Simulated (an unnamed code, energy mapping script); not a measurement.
**BaMnO2 in the infinite layer structure: J from the energies of magnetic orders**

How strongly do the moments of BaMnO2 in the infinite layer structure couple under PBE+U (8 eV)? The plan is to run several orders and fit a Heisenberg model.

Program: the unnamed code. Level of theory: PBE with U = 8 eV on Mn d, ortho-atomic projectors; plane waves, U on orthogonalised atomic orbitals unless named otherwise, collinear spin, no spin–orbit coupling. Results are calculated unless marked as measured.

**1. The structure**

The structure is tetragonal, space group P4/mmm (No. 123). The conventional cell has a = 4.127 Å, b = 4.127 Å, c = 3.715 Å, α = 90.00°, β = 90.00°, γ = 90.00°. Nearest to Ba lie 8 O at 2.78 Å. Mn has 4 O at 2.06 Å nearest. O has 2 Mn at 2.06 Å and 4 Ba at 2.78 Å nearest. infinite layer prototype, lattice guessed from radii. Farther neighbours and most contacts between anions are not listed.

This cell was built for the study (infinite layer prototype, lattice guessed from radii), not taken from an experiment; the compound need not form in this structure.

The cell was relaxed beforehand in the unnamed code under PBEsol with U = 4 eV on Mn d, ortho-atomic projectors, from parallel moments.

A Hubbard U penalises fractional filling of the shell. It raises the cost of virtual hops to the neighbours, so couplings that rest on such hops usually weaken.

**2. Seed run in the crystal's own cell**

A corrected shell can settle in several orbital fillings. One parallel run, with an occupation width a fifth wider than the orders use, therefore is to supply the occupation matrices. All orders start from them.

input.yaml

```yaml
crystal:
  lattice:
    - [4.127187672, 0.0, 0.0]
    - [0.0, 4.127187672, 0.0]
    - [0.0, 0.0, 3.714721928]
  atoms:
    - { symbol: Ba, position: [0.5, 0.5, 0.5] }
    - { symbol: Mn, position: [0.0, 0.0, 0.0], spin: 4.5 }
    - { symbol: O, position: [0.5, 0.0, 0.0] }
    - { symbol: O, position: [0.0, 0.5, 0.0] }
magnetization:
  spin_polarized: true
kpoints:
  mp_grid: { grid: [10, 10, 11] }
hamiltonian:
  xc: pbe
  hubbard:
    sites: [{ species: Mn, l: d, u_eff: 8.0 }]
    projectors: ortho-atomic
scf:
  occupations: { method: fermi_dirac, width: 0.06 }
output:
  eigenvalues: true
```

Command:

```sh
dft run input.yaml --threads 4 --pin off --max-ram 8192MiB --backend cpu --events-out ev --progress --plain --runs-dir out
```

Numbers of over 12 decimals in the logs are rounded to 6 here.

Log:

```text
Engine: dft, aarch64-unknown-linux-gnu
Pseudopotentials: kind: paw
Pseudopotential: Ba, paw, valence charge 10, recommended cutoff 420 eV (normal), Ba.paw
Pseudopotential: Mn, paw, valence charge 15, recommended cutoff 420 eV (normal), Mn.paw
Pseudopotential: O, paw, valence charge 6, recommended cutoff 420 eV (normal), O.paw
Functional definition: PBE
  parameter kappa = 0.804
  parameter beta = 0.066725
  exchange = pbe_x(kappa = kappa, mu = beta*pi^2/3)
  correlation = pbe_c(beta = beta)
Crystal: 4 atoms, lattice volume = 63.275 Å³
Basis set: ecut = 420 eV, 1229 PW (Γ)
Bands: 25, of which v1, the nominal top of the filled ones, is band 19 counted from 1 (18 counted from 0)
Symmetry: 16 space group operations
Space group: P4/mmm (ITA 123), of the structure as read, at distance tolerance 4.0e-5 Å
Magnetic group: BNS 123.339 (UNI 999), of the structure as read, at distance tolerance 4.0e-5 Å
k-points: 126 of 1100
Non-local potential: Ba, projectors of the file, l = 0: 3, l = 1: 2, l = 2: 2, l = 3: 2
Non-local potential: Mn, projectors of the file, l = 0: 3, l = 1: 2, l = 2: 3, l = 3: 1
Non-local potential: O, projectors of the file, l = 0: 2, l = 1: 2, l = 2: 1
PAW form: soft (Blöchl's): semilocal exchange-correlation on the pseudo side does not see the compensation charge
PAW one-centre angular grid: Ba, 194 points (default); XC on 64 Gauss nodes
PAW one-centre angular grid: Mn, 590 points (default); XC on 64 Gauss nodes
PAW one-centre angular grid: O, 110 points (default); XC on 64 Gauss nodes
Initial density: superposition of atomic densities (chi_scale 0.1, normalization cell, long waves kept (reshape's long-wave potential 0.00 eV rms))
Starting moments: Σ|m| = 4.5 μB on 1 of 4 sites
Initial wavefunctions: pseudopotential atomic-orbital guess
Functional: x = pbe(κ = 0.804, μ = 0.219515), c = pbe(β = 0.066725)
SCF iter   1: F=—  HF=-10984.493690 eV  |F-HF|=—  |Δ(HF+E_count)|=         —  Δρ=5.90e-2 (↑5.90e-2 ↓3.95e-2)  dr2=4.27e0  dr2_m=2.93e-1  M=4.857 μB ∫|m|=4.927 μB  β_m=1.00  ethr=3.10e-3  ⟨swp⟩=9.0  Hψ=34966  notcnv=0
preconditioner: auto → Kerker (q_TF=auto, 2.495 Å⁻¹)  [metal: Δε(μ)=0.023 eV  Ē_g=12.046 eV  σ=0.060 eV  W_gap=0.09  n_scr=18 (ndim 8)  ℏωp=24.3 eV  f_vac=0.000  D(μ)=0.62/eV (n_scr^D=0)]
spin=Collinear: Kerker preconditioning applied to the charge; magnetization (m = ρ↑ − ρ↓) channel mixes plain (no charge-response kernel on spin).
SCF iter   2: F=—  HF=-10983.989626 eV  |F-HF|=—  |Δ(HF+E_count)|=   5.04e-1  Δρ=2.21e-2 (↑2.21e-2 ↓1.95e-2)  dr2=1.26e0  dr2_m=9.23e-3  M=4.889 μB ∫|m|=4.973 μB  β_m=1.00  ethr=3.10e-3  ⟨swp⟩=3.0  Hψ=13970  notcnv=0  defer=274
[...]
SCF iter  13: F=—  HF=-10983.945217 eV  |F-HF|=—  |Δ(HF+E_count)|=   4.41e-7  Δρ=2.57e-5 (↑2.57e-5 ↓1.90e-5)  dr2=1.34e-6  dr2_m=6.98e-8  M=4.936 μB ∫|m|=5.065 μB  β_m=0.89  ethr=1.98e-8  ⟨swp⟩=2.0  Hψ=8208  notcnv=0  defer=252
SCF iter  14: F=—  HF=-10983.945217 eV  |F-HF|=—  |Δ(HF+E_count)|=   2.81e-7  Δρ=1.28e-5 (↑1.28e-5 ↓7.02e-6)  dr2=3.26e-7  dr2_m=1.27e-8  M=4.936 μB ∫|m|=5.066 μB  β_m=0.94  ethr=3.63e-9  ⟨swp⟩=2.2  Hψ=10388  notcnv=0  defer=252
iter 15 met the thresholds in force, and the SCF goes on: an eigenvalue changes by 0.51 meV, over its tolerance of 0.50 meV (output.eigenvalues, Limitations)
SCF iter  15: F=-10983.945217 eV  HF=-10983.945217 eV  |F-HF|=9.13e-9  |Δ(HF+E_count)|=   2.52e-8  Δρ=3.81e-6 (↑3.81e-6 ↓1.94e-6)  dr2=2.57e-8  dr2_m=1.77e-9  M=4.936 μB ∫|m|=5.066 μB  β_m=0.97  ethr=2.70e-10  ⟨swp⟩=8.1  Hψ=27634  notcnv=0
SCF iter  16: F=-10983.945217 eV  HF=-10983.945217 eV  |F-HF|=1.69e-9  |Δ(HF+E_count)|=   1.01e-9  Δρ=1.21e-6 (↑1.21e-6 ↓7.53e-7)  dr2=3.72e-9  dr2_m=8.85e-11  M=4.936 μB ∫|m|=5.066 μB  ethr=6.95e-11  ⟨swp⟩=1.5  Hψ=16326  notcnv=0
SCF 1 converged in 16 iterations: F = -10983.945217 eV  dr2 = 3.72e-9
[...]
SCF converged after 16 iterations
an eigenvalue changed by more than its tolerance at an iteration that met the thresholds in force, so the SCF went on 1 time: the last check found none over its tolerance
Magnetization: 4.9365 μB (20.9682 up, 16.0318 down)
Absolute magnetization: 5.0718 μB (∫|ρ↑−ρ↓|, with the PAW one-centre terms)
Spin contamination: 0.0618 ħ² per cell (⟨S²⟩ above its minimum at these occupations)
Per-site moments (μB) at R_I (Å): [(0.016409, 1.145251), (4.080628, 0.851232), (-0.012519, 0.851232), (-0.012519, 0.851232)]
Free energy (F): -10983.945217 eV
Harris-Foulkes:  -10983.945217 eV  (|F-HF|=1.69e-9)
Internal energy: -10983.940877 eV  (E = F + TS)
E sigma→0 (E₀):  -10983.943047 eV
Entropy (-TS):   -0.004340 eV (-1.085 meV/atom)
Fermi energy:    11.349206 eV
--- Per-component energies (eV) ---
  E_band       = -304.462718
  E_kinetic    = 820.013636
  E_local      = -3405.960132  (includes V_loc(G=0)·N_el)
  E_nonlocal   = 406.213165
  E_hartree    = 1388.139963
  E_xc         = -429.544389
  E_vxc        = -469.675932  (∫ρ·V_xc dr)
  E_hubbard    = 1.183193  (on-site DFT+U / exact-exchange correction)
  E_vhub       = -18.377726  (the Hubbard potential's part of the band-sum identity)
  E_paw        = -6847.390873  (= ΣΔE_a)
  E_vpaw       = -412.962071  (= ΣTr[D̂ρ^β])
  E_aug_tail   = 0.004851  (compensation charges beyond the density's cutoff)
  E_ewald      = -2916.600291
  E_smearing   = -0.004340  (= −TS)
  E_closure    = -0.000000  (closes the sum)
  Σ components = -10983.945217   (vs F -10983.945217, Δ=0.00e0)
--- Band table (eV; the first three rows and the last of 252) ---
  k-point 0 ↑: bands = [... 15 lower, 7.2908, 7.2908, 8.6937, 8.7966, 9.4113, 9.4113, 10.9017, 14.6284, ... 2 higher]
  k-point 1 ↑: bands = [... 15 lower, 7.2461, 7.2461, 8.4793, 8.6780, 9.3570, 9.3570, 11.0853, 14.8744, ... 2 higher]
  k-point 2 ↑: bands = [... 15 lower, 7.1136, 7.1136, 7.9887, 8.3881, 9.2329, 9.2329, 11.5188, 15.5400, ... 2 higher]
  k-point 125 ↓: bands = [... 15 lower, 9.7708, 11.1570, 16.0061, 16.3183, 16.3183, 16.3683, 16.3683, 17.0120, ... 2 higher]
Occupation matrices written to <dir>
```

The job ended after 14 s (4 threads of Arm Neoverse V1, shared host; peak memory 0.63 GiB; 47 s of CPU time).

This step gave:

```yaml
final_state: ferromagnetic
electrons_in_the_corrected_shells: 5.186 e
largest_moment: 4.081 μB
```

**3. Parallel start in cell A (8 atoms)**

Each cell gets its own parallel run on the same mesh, so that most of the mesh error cancels in the differences.

input.yaml

```yaml
crystal:
  lattice:
    - [4.127187672, 0.0, 0.0]
    - [0.0, 4.127187672, 3.714721928]
    - [0.0, -4.127187672, 3.714721928]
  atoms:
    - { symbol: Ba, position: [0.5, 0.5, 0.0] }
    - { symbol: Ba, position: [0.5, 0.0, 0.5] }
    - { symbol: Mn, position: [0.0, 0.0, 0.0], spin: 4.5 }
    - { symbol: Mn, position: [0.0, 0.5, 0.5], spin: 4.5 }
    - { symbol: O, position: [0.5, 0.0, 0.0] }
    - { symbol: O, position: [0.5, 0.5, 0.5] }
    - { symbol: O, position: [0.0, 0.25, 0.75] }
    - { symbol: O, position: [0.0, 0.75, 0.25] }
magnetization:
  spin_polarized: true
kpoints:
  mp_grid: { grid: [10, 7, 7] }
hamiltonian:
  xc: pbe
  hubbard:
    sites:
      - { species: Mn, l: d, u_eff: 8.0 }
      - { site: 2, l: d, u_eff: 8.0, starting_ns: [{ spin: up, occupation_matrix: mn2_major }, { spin: down, occupation_matrix: mn2_minor }] }
      - { site: 3, l: d, u_eff: 8.0, starting_ns: [{ spin: up, occupation_matrix: mn2_major }, { spin: down, occupation_matrix: mn2_minor }] }
    projectors: ortho-atomic
    occupation_matrices:
      mn2_major:
        matrix:
          - [0.971, 0.0, 0.0, 0.0, 0.0]
          - [0.0, 0.998, 0.0, 0.0, 0.0]
          - [0.0, 0.0, 0.998, 0.0, 0.0]
          - [0.0, 0.0, 0.0, 0.97, 0.0]
          - [0.0, 0.0, 0.0, 0.0, 0.998]
      mn2_minor:
        matrix:
          - [0.023, 0.0, 0.0, 0.0, 0.0]
          - [0.0, 0.028, 0.0, 0.0, 0.0]
          - [0.0, 0.0, 0.028, 0.0, 0.0]
          - [0.0, 0.0, 0.0, 0.128, 0.0]
          - [0.0, 0.0, 0.0, 0.0, 0.045]
scf:
  occupations: { method: fermi_dirac, width: 0.05 }
output:
  eigenvalues: true
```

Log:

```text
[...]
Crystal: 8 atoms, lattice volume = 126.551 Å³
Basis set: ecut = 420 eV, 2477 PW (Γ)
Bands: 50, of which v1, the nominal top of the filled ones, is band 37 counted from 1 (36 counted from 0)
Symmetry: 16 space group operations
[...]
k-points: 96 of 490
[...]
Starting moments: Σ|m| = 9 μB on 2 of 8 sites
[...]
SCF iter   1: F=—  HF=-21969.154549 eV  |F-HF|=—  |Δ(HF+E_count)|=         —  Δρ=5.91e-2 (↑5.91e-2 ↓4.05e-2)  dr2=8.80e0  dr2_m=5.64e-1  M=9.723 μB ∫|m|=9.829 μB  β_m=1.00  ethr=3.10e-3  ⟨swp⟩=9.9  Hψ=44629  notcnv=0  defer=24
[...]
SCF iter  15: F=-21967.888221 eV  HF=-21967.888221 eV  |F-HF|=1.54e-8  |Δ(HF+E_count)|=   3.51e-8  Δρ=3.90e-6 (↑3.90e-6 ↓1.77e-6)  dr2=4.45e-8  dr2_m=3.74e-9  M=9.871 μB ∫|m|=10.144 μB  ethr=1.35e-10  ⟨swp⟩=11.0  Hψ=43553  notcnv=0
SCF 1 converged in 15 iterations: F = -21967.888221 eV  dr2 = 4.45e-8
[...]
SCF converged after 15 iterations
Magnetization: 9.8706 μB (41.9353 up, 32.0647 down)
Absolute magnetization: 10.1564 μB (∫|ρ↑−ρ↓|, with the PAW one-centre terms)
[...]
Per-site moments (μB) at R_I (Å): [(0.016798, 1.145251), (0.016798, 1.145251), (4.079615, 0.851232), (4.079615, 0.851232), (-0.014345, 0.851232), (-0.014345, 0.851232), (-0.014900, 0.851232), (-0.014900, 0.851232)]
Free energy (F): -21967.888221 eV
[...]
Internal energy: -21967.882140 eV  (E = F + TS)
E sigma→0 (E₀):  -21967.885181 eV
Entropy (-TS):   -0.006081 eV (-0.760 meV/atom)
Fermi energy:    11.367673 eV
[...]
--- Specified on-site occupations, and those of the state reported ---
  electrons in the specified blocks: 10.3740 specified, 10.3699 found
  site 2 (l=d) ↑: largest change of an orbital's occupation 0.0019; electrons 4.9350 specified, 4.9327 found; spectral distance 0.0019
[...]
site 3 (l=d) ↓: largest change of an orbital's occupation 0.0004; electrons 0.2520 specified, 0.2523 found; spectral distance 0.0006
[...]
--- Band table (eV; the first three rows and the last of 192) ---
  k-point 0 ↑: bands = [... 33 lower, 8.4010, 8.6892, 8.6914, 8.7249, 8.7917, 8.9997, 9.2165, 9.4050, ... 9 higher]
  k-point 1 ↑: bands = [... 33 lower, 8.3334, 8.5245, 8.6228, 8.7273, 8.7486, 8.7971, 9.2723, 9.3110, ... 9 higher]
  k-point 2 ↑: bands = [... 33 lower, 8.0603, 8.1376, 8.3482, 8.6062, 8.6137, 8.8819, 9.2335, 9.2827, ... 9 higher]
  k-point 95 ↓: bands = [... 33 lower, 13.4752, 14.8123, 15.5015, 16.0961, 16.1871, 16.4871, 16.5372, 16.6088, ... 9 higher]
Occupation matrices written to <dir>
```

The job ended after 38 s (4 threads; peak memory 1.2 GiB; 2.4 min of CPU time).

Spin moment in the sphere by atom:

```
atom  spin moment in the sphere (μB)
 Ba1                            0.02
 Ba2                            0.02
 Mn3                            4.08
 Mn4                            4.08
  O5                           -0.01
  O6                           -0.01
  O7                           -0.01
  O8                           -0.01
```

The run ends ferromagnetic.

**4. Compensated +− start in cell A (8 atoms)**

This order reverses 2 of the 2 neighbours at 3.71 Å, 2 of the 4 neighbours at 4.13 Å and 4 of the 8 neighbours at 5.55 Å, counted for an average magnetic atom.

input.yaml: that of step 3 with these lines changed.

```diff
@@ -9,3 +9,3 @@
     - { symbol: Mn, position: [0.0, 0.0, 0.0], spin: 4.5 }
-    - { symbol: Mn, position: [0.0, 0.5, 0.5], spin: 4.5 }
+    - { symbol: Mn, position: [0.0, 0.5, 0.5], spin: -4.5 }
     - { symbol: O, position: [0.5, 0.0, 0.0] }
@@ -24,3 +24,3 @@
       - { site: 2, l: d, u_eff: 8.0, starting_ns: [{ spin: up, occupation_matrix: mn2_major }, { spin: down, occupation_matrix: mn2_minor }] }
-      - { site: 3, l: d, u_eff: 8.0, starting_ns: [{ spin: up, occupation_matrix: mn2_major }, { spin: down, occupation_matrix: mn2_minor }] }
+      - { site: 3, l: d, u_eff: 8.0, starting_ns: [{ spin: up, occupation_matrix: mn2_minor }, { spin: down, occupation_matrix: mn2_major }] }
     projectors: ortho-atomic
```

Log:

```text
[...]
Crystal: 8 atoms, lattice volume = 126.551 Å³
Basis set: ecut = 420 eV, 2477 PW (Γ)
Bands: 50, of which v1, the nominal top of the filled ones, is band 37 counted from 1 (36 counted from 0)
Symmetry: 8 space group operations
[...]
k-points: 96 of 490
[...]
Starting moments: Σ|m| = 9 μB on 2 of 8 sites
Starting magnetic order: antiferromagnet; a translation exchanges its spin sublattices: spin-degenerate at every k-point
[...]
SCF iter   1: F=—  HF=-21969.099173 eV  |F-HF|=—  |Δ(HF+E_count)|=         —  Δρ=5.06e-2 (↑5.06e-2 ↓5.06e-2)  dr2=8.74e0  dr2_m=5.69e-1  M=0.000 μB ∫|m|=9.614 μB  β_m=1.00  ethr=3.10e-3  ⟨swp⟩=6.5  Hψ=19808  notcnv=0  defer=212
[...]
SCF iter  18: F=-21967.801018 eV  HF=-21967.801018 eV  |F-HF|=3.17e-9  |Δ(HF+E_count)|=   1.16e-7  Δρ=7.63e-7 (↑7.63e-7 ↓7.63e-7)  dr2=3.32e-9  dr2_m=6.31e-11  M=0.000 μB ∫|m|=9.796 μB  ethr=7.44e-11  ⟨swp⟩=2.5  Hψ=13504  notcnv=0
SCF 1 converged in 18 iterations: F = -21967.801018 eV  dr2 = 3.32e-9
[...]
SCF converged after 18 iterations
[...]
Magnetization: 0.0000 μB (37.0000 up, 37.0000 down)
Absolute magnetization: 9.8022 μB (∫|ρ↑−ρ↓|, with the PAW one-centre terms)
[...]
Per-site moments (μB) at R_I (Å): [(5.438440145232249e-16, 1.145251), (-5.438440145232249e-16, 1.145251), (4.077441, 0.851232), (-4.077441, 0.851232), (-0.00462628, 0.851232), (0.00462628, 0.851232), (1.1655359780630484e-17, 0.851232), (-2.4943170102554735e-17, 0.851232)]
Free energy (F): -21967.801018 eV
[...]
Internal energy: -21967.791981 eV  (E = F + TS)
E sigma→0 (E₀):  -21967.796500 eV
Entropy (-TS):   -0.009037 eV (-1.130 meV/atom)
Fermi energy:    10.945880 eV
[...]
--- Specified on-site occupations, and those of the state reported ---
  electrons in the specified blocks: 10.3740 specified, 10.4072 found
[...]
--- Band table (eV; the first three rows and the last of 192) ---
  k-point 0 ↑: bands = [... 33 lower, 8.8665, 9.3006, 9.4785, 9.4838, 10.9523, 13.3583, 14.5628, 14.7256, ... 9 higher]
  k-point 1 ↑: bands = [... 33 lower, 8.7836, 9.2458, 9.3836, 9.4437, 11.1836, 13.4001, 14.6345, 14.9457, ... 9 higher]
  k-point 2 ↑: bands = [... 33 lower, 8.6582, 9.1665, 9.3216, 9.3373, 11.7051, 13.3958, 14.8085, 15.3643, ... 9 higher]
  k-point 95 ↓: bands = [... 33 lower, 8.8674, 9.3285, 9.6562, 10.7881, 12.9979, 13.1853, 15.0775, 16.2069, ... 9 higher]
Occupation matrices written to <dir>
```

It took 25 s on 4 threads; peak memory 1.2 GiB.

Spin moment in the sphere by atom:

```
atom  spin moment in the sphere (μB)
 Ba1                            0.00
 Ba2                            0.00
 Mn3                            4.08
 Mn4                           -4.08
  O5                            0.00
  O6                            0.00
  O7                            0.00
  O8                            0.00
```

The run ends antiferromagnetic, 44.34 meV a magnetic atom above the parallel order of its cell (energies taken at zero occupation width, not the printed F).

**5. Run 3 (parallel; cell B, 8 atoms)**

A new cell needs its own zero of energy.

This run holds the same structure in another cell (a 4.127 → 3.715 Å, b 5.553 → 4.127 Å, c 5.553 → 8.254 Å, α 96.0 → 90.0°).

input.yaml

```yaml
crystal:
  lattice:
    - [0.0, 0.0, 3.714721928]
    - [4.127187672, 0.0, 0.0]
    - [0.0, 8.254375344, 0.0]
  atoms:
    - { symbol: Ba, position: [0.5, 0.5, 0.25] }
    - { symbol: Ba, position: [0.5, 0.5, 0.75] }
    - { symbol: Mn, position: [0.0, 0.0, 0.0], spin: 4.5 }
    - { symbol: Mn, position: [0.0, 0.0, 0.5], spin: 4.5 }
    - { symbol: O, position: [0.0, 0.5, 0.0] }
    - { symbol: O, position: [0.0, 0.5, 0.5] }
    - { symbol: O, position: [0.0, 0.0, 0.25] }
    - { symbol: O, position: [0.0, 0.0, 0.75] }
magnetization:
  spin_polarized: true
kpoints:
  mp_grid: { grid: [11, 10, 5] }
hamiltonian:
  xc: pbe
  hubbard:
    sites:
      - { species: Mn, l: d, u_eff: 8.0 }
      - { site: 2, l: d, u_eff: 8.0, starting_ns: [{ spin: up, occupation_matrix: mn2_major }, { spin: down, occupation_matrix: mn2_minor }] }
      - { site: 3, l: d, u_eff: 8.0, starting_ns: [{ spin: up, occupation_matrix: mn2_major }, { spin: down, occupation_matrix: mn2_minor }] }
    projectors: ortho-atomic
    occupation_matrices:
      mn2_major:
        matrix:
          - [0.971, 0.0, 0.0, 0.0, 0.0]
          - [0.0, 0.998, 0.0, 0.0, 0.0]
          - [0.0, 0.0, 0.998, 0.0, 0.0]
          - [0.0, 0.0, 0.0, 0.97, 0.0]
          - [0.0, 0.0, 0.0, 0.0, 0.998]
      mn2_minor:
        matrix:
          - [0.023, 0.0, 0.0, 0.0, 0.0]
          - [0.0, 0.028, 0.0, 0.0, 0.0]
          - [0.0, 0.0, 0.028, 0.0, 0.0]
          - [0.0, 0.0, 0.0, 0.128, 0.0]
          - [0.0, 0.0, 0.0, 0.0, 0.045]
scf:
  occupations: { method: fermi_dirac, width: 0.05 }
output:
  eigenvalues: true
```

Log:

```text
[...]
Crystal: 8 atoms, lattice volume = 126.551 Å³
Basis set: ecut = 420 eV, 2479 PW (Γ)
Bands: 50, of which v1, the nominal top of the filled ones, is band 37 counted from 1 (36 counted from 0)
Symmetry: 16 space group operations
[...]
k-points: 108 of 550
[...]
Starting moments: Σ|m| = 9 μB on 2 of 8 sites
[...]
k-point 0 ↑: bands = [... 33 lower, 7.9309, 8.0198, 8.5238, 8.6948, 8.7979, 9.4052, 9.4128, 9.4129, ... 9 higher]
  k-point 1 ↑: bands = [... 33 lower, 8.0033, 8.0688, 8.5131, 8.6407, 8.8312, 9.2357, 9.3425, 9.4257, ... 9 higher]
  k-point 2 ↑: bands = [... 33 lower, 8.0826, 8.1962, 8.4418, 8.5933, 8.8868, 8.9821, 9.1797, 9.4622, ... 9 higher]
  k-point 107 ↓: bands = [... 33 lower, 12.3795, 15.5115, 15.7053, 15.8033, 16.0945, 16.1811, 16.2526, 16.7113, ... 9 higher]
Occupation matrices written to <dir>
[key lines of the parts left out:]
SCF converged after 16 iterations
Magnetization: 9.8781 μB (41.9391 up, 32.0609 down)
Free energy (F): -21967.889136 eV
Fermi energy:    11.343713 eV
```

The job ended after 47 s (4 threads; peak memory 1.3 GiB).

The run ends ferromagnetic. For each magnetic atom its energy differs from the parallel run of the first cell by -0.53 meV, an error that one common reference would have brought in.

(Continued in part 2 of 2.)

[Logs and program files are shortened in this print: banners, set-up blocks, solver, clock and traceback lines can be left out without a mark of their own.]

[Logs are printed without paths, hosts, clocks, repeated set-up lines and the standing remarks that a program may print on its own settings, such as how far it seeks lower states.]

[Hosts, paths, dates, database ids (printed as entryN), source tags and the programs' standing remarks are cut or masked in the printed files.]

[Where a cell is said to come from a database of computed structures, the database is the Materials Project.]
